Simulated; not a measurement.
# Energy ranking of NbVTe₄ structures

The calculation used an electronic-structure code, DFT PBE, scalar-relativistic, plane waves, PAW. Settings: cutoff 420 eV, Γ-centred meshes spaced at most about 0.3 Å⁻¹, and about 0.25 Å⁻¹ or finer for metals (2π included), Gaussian smearing. Spin is collinear in cells that carry moments; the others ran without spin or lost their moments.

Formation energies are uncorrected and refer to the elements' standard structures at the same level.

Temperature and zero-point effects are left out. The comparison covers the computed candidates alone. For metals, differences of a few meV/atom aren't resolved. No dispersion correction is applied, so the spacing and binding between layers, chains or molecules are poorly described (P-6m2 at 28.1 Å³/atom, P2/m, P-3m1, P-6m2 at 27.4 Å³/atom), and this can change margins and order among such cells. These runs have no spin–orbit coupling, which can matter for Te. The reference form of Te is held partly by dispersion forces, which this level lacks. The magnetic state reached may not be the lowest.

Invented guesses were relaxed alike, and ends that match in structure, energy and magnetic state were merged. ΔE counts from the first row. Coordination counts Te atoms around Nb and V (those within 1.25 times the shortest such distance or 1.15 times the sum of covalent radii).

```tsv
#	reached from	type and space group	atoms	Å³/atom	coordination	ΔE (meV/atom)	gap on mesh (eV)	moments
1	a cell proposed by chemical analogy	P-6m2 (No. 187)	12	28.1	Nb 6, V 6	0	0.00	opposed, 1.0 μB
2	a cell proposed by chemical analogy	P2/m (No. 10)	6	28.6	Nb 6, V 6	6	0.00	parallel, 1.3 μB
3	TaTiTe4 type (P-3m1)	P-3m1 (No. 164)	6	28.2	Nb 6, V 6	6	0.00	parallel, 1.1 μB
4	a cell proposed by chemical analogy	P-6m2 (No. 187)	6	27.4	Nb 6, V 6	17	0.00	none
```

The first two are tied within the noise. The first: Space group P-6m2 (No. 187), hexagonal, a = 3.653 Å, c = 14.591 Å. Nb is surrounded by 6 Te at 2.81 Å; V is surrounded by 6 Te at 2.73 Å; around Te on its first site lie 3 V at 2.73 Å; Te on its second site has 3 Nb at 2.81 Å. The opposed moments need a cell of 12 atoms. Its energy over the elements is −0.37 eV/atom. A negative formation energy is needed for stability but isn't enough: competing phases decide. An observed structure of this formula, if there is one, may be missing.

```cif
data_structure
_symmetry_space_group_name_H-M 'P-6m2'
_symmetry_Int_Tables_number 187
_cell_length_a 3.6530
_cell_length_b 3.6530
_cell_length_c 14.5912
_cell_angle_alpha 90.000
_cell_angle_beta 90.000
_cell_angle_gamma 120.000
_cell_volume 168.63
loop_
_atom_site_label
_atom_site_type_symbol
_atom_site_symmetry_multiplicity
_atom_site_Wyckoff_symbol
_atom_site_fract_x
_atom_site_fract_y
_atom_site_fract_z
_atom_site_occupancy
Nb1 Nb 1 f 0.66667 0.33333 0.50000 1
V1 V 1 a 0.00000 0.00000 0.00000 1
Te1 Te 2 i 0.66667 0.33333 0.88117 1
Te2 Te 2 g 0.00000 0.00000 0.62720 1
```

The second: Space group P2/m (No. 10), monoclinic, a = 6.354 Å, b = 3.660 Å, c = 7.367 Å, β = 90.2°. Nb is surrounded by 6 Te at 2.79–2.81 Å; around V lie 6 Te at 2.73–2.75 Å; Te on its first site is surrounded by 1 V at 2.75 Å and 2 Nb at 2.81 Å; around Te on its second site lie 2 V at 2.73 Å and 1 Nb at 2.79 Å. Counting Te atoms around Nb and V, the first and the second both have Nb 6, V 6. Cells relaxed within their symmetry can be saddle points.

```xyz
6
Lattice="6.3538 0.0000 0.0000 0.0000 3.6597 0.0000 -0.0296 0.0000 7.3673" Properties=species:S:1:pos:R:3 pbc="T T T"
Nb    0.0000    0.0000    0.0000
V     3.1769    1.8298    0.0000
Te    1.0821    1.8298    5.5546
Te    5.2420    1.8298    1.8127
Te    4.1559    0.0000    5.6084
Te    2.1682    0.0000    1.7589
```

Some types were kept out of the candidates beforehand, so the set may lack a known form.
